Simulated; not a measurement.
Theory: DFT PBE, scalar-relativistic, plane waves, PAW. All cells share a 420 eV cutoff and Γ-centred k meshes spaced at most about 0.3 Å⁻¹ (about 0.25 or finer for metals, 2π included). No spin polarisation.

Each guess is relaxed in cell and atoms at zero pressure, on a coarse mesh first where it starts far from rest and then on a converged one. The steps can't lower the symmetry of the start, but it can rise. Energies are static (0 K, no zero-point motion).

Two unrelaxed guesses for BeZn₂S₂O:

A.

Space group P-4m2 (No. 115). a = 3.913 Å, b = 3.913 Å, c = 6.531 Å, α = 90.00°, β = 90.00°, γ = 90.00°
```
atom  site  symmetry       x       y       z
  Be    1a      -4m2  0.0000  0.0000  0.0000
  Zn    2g      2mm. 0.5000  0.0000  0.3182
   S    2g      2mm. 0.5000  0.0000  0.8291
   O    1b      -4m2  0.5000  0.5000  0.0000
```

B.

Space group I4/mmm (No. 139). a = 3.919 Å, b = 3.919 Å, c = 10.843 Å, α = 90.00°, β = 90.00°, γ = 90.00°
```csv
atom,site,symmetry,x,y,z
Be,2a,4/mmm,0.0000,0.0000,0.0000
Zn,4e,4mm,0.0000,0.0000,0.3622
S,4d,-4m2,0.0000,0.5000,0.2500
O,2b,4/mmm,0.5000,0.5000,0.0000
```

Question: Which guess leads to the lower structure, and by how much?

Answer: A ends lower, by 109 meV/atom. A: P-4m2 at 16.7 Å³/atom → P-4m2 at 18.3 Å³/atom; B: I4/mmm at 13.9 Å³/atom → I4/mmm at 18.6 Å³/atom. The shortest distance is 2.07 Å (Be–S and S–O) in the end of A and 1.87 Å (Zn–O) in the end of B. End of A. Conventional cell: a = 3.990 Å, c = 6.897 Å. Around Be lie 4 S at 2.07 Å; around Zn lie 1 S at 2.68 Å and 4 Zn at 2.86 Å; around S lie 2 Be at 2.07 Å, 2 O at 2.07 Å and 1 Zn at 2.68 Å; around O lie 4 S at 2.07 Å. End of B. Conventional cell: a = 4.277 Å, c = 12.171 Å. Be is surrounded by 4 O at 3.02 Å (long contacts); Zn is surrounded by 1 O at 1.87 Å and 4 S at 2.44 Å; around S lie 4 Zn at 2.44 Å; O is surrounded by 2 Zn at 1.87 Å and 4 Be at 3.02 Å.

Ends held by symmetry can be saddle points. Neither end is the lowest form computed: that has space group P4/mmm (No. 123) and lies 295 meV/atom below the better end. Even the lowest of the cells shown lies +0.07 eV/atom against the elements. Some candidate types were left out of the draw beforehand, so a known form may be missing.
